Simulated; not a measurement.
# CaAgGe6: from a trial structure to a relaxed crystal

These are results of an electronic-structure code, DFT PBE, scalar-relativistic, plane waves, PAW, not measurements. Cutoff 420 eV, Γ-centred k mesh, Gaussian smearing, no spin polarisation in the final step.

CaAgGe6 was placed on the sites of a reported ZrTiF6 cell (Fm-3m, No. 225), with Ca in place of Zr, Ag in place of Ti, Ge in place of F, at a guessed volume.

```xyz
8
Lattice="0.0000 4.7009 4.7009 4.7009 0.0000 4.7009 4.7009 4.7009 0.0000" Properties=species:S:1:pos:R:3 pbc="T T T"
Ca    0.0000    0.0000    0.0000
Ag    4.7009    4.7009    4.7009
Ge    4.7009    4.7009    2.2863
Ge    4.7009    4.7009    7.1155
Ge    2.2863    4.7009    4.7009
Ge    7.1155    4.7009    4.7009
Ge    4.7009    2.2863    4.7009
Ge    4.7009    7.1155    4.7009
```

Steps on the 4×4×4 mesh (8 atoms). 8 of 8 steps are shown, and the free energy counts from the last. Trial steps that were taken back and renewals of the plane-wave basis can be among the rows.

```
step  ΔF (meV/atom) V (Å³/atom) P (GPa) largest force component (eV/Å)
   1          472.6        25.97    14.89                           2.172
   2          152.5        29.96     5.70                           1.048
   3           42.6        33.14     1.65                           0.647
   4           19.5        34.82     1.31                           0.374
   5           13.5        35.54    -0.10                           0.003
   6            1.5        35.54     0.62                           0.001
   7            0.1        36.11     0.23                           0.017
   8            0.0        36.11     0.23                           0.017
```

A final relaxation ran on a 6×6×6 mesh. The relaxed crystal, Fm-3m (No. 225):

```
Ca Ag Ge
1.0
     0.00000    5.25556    5.25556
     5.25556    0.00000    5.25556
     5.25556    5.25556    0.00000
Ca Ag Ge
1 1 6
Cartesian
  0.0000 0.0000 0.0000
  5.2556 5.2556 5.2556
  5.2556 5.2556 2.7960
  5.2556 5.2556 7.7151
  2.7960 5.2556 5.2556
  7.7151 5.2556 5.2556
  5.2556 2.7960 5.2556
  5.2556 7.7151 5.2556
```

```
Volume per atom          : 36.29 Å³
Density                  : 3.34 g/cm³
Energy over the elements : 0.92 eV/atom
Gap on the 6×6×6 mesh    : 0 eV (a metal)
```

The zero of energy is the elements' standard structures at the same level; no fitted shifts are applied.

The final run used a 6×6×6 mesh on its 8-atom cell and 0.10 eV smearing. The k mesh leaves about 4 meV/atom of noise in metals.

A structure relaxed within its symmetry needn't be a true minimum.

Cost: 3 runs of about 2.2 core-minutes in all, on Arm Neoverse V2 (shared hosts).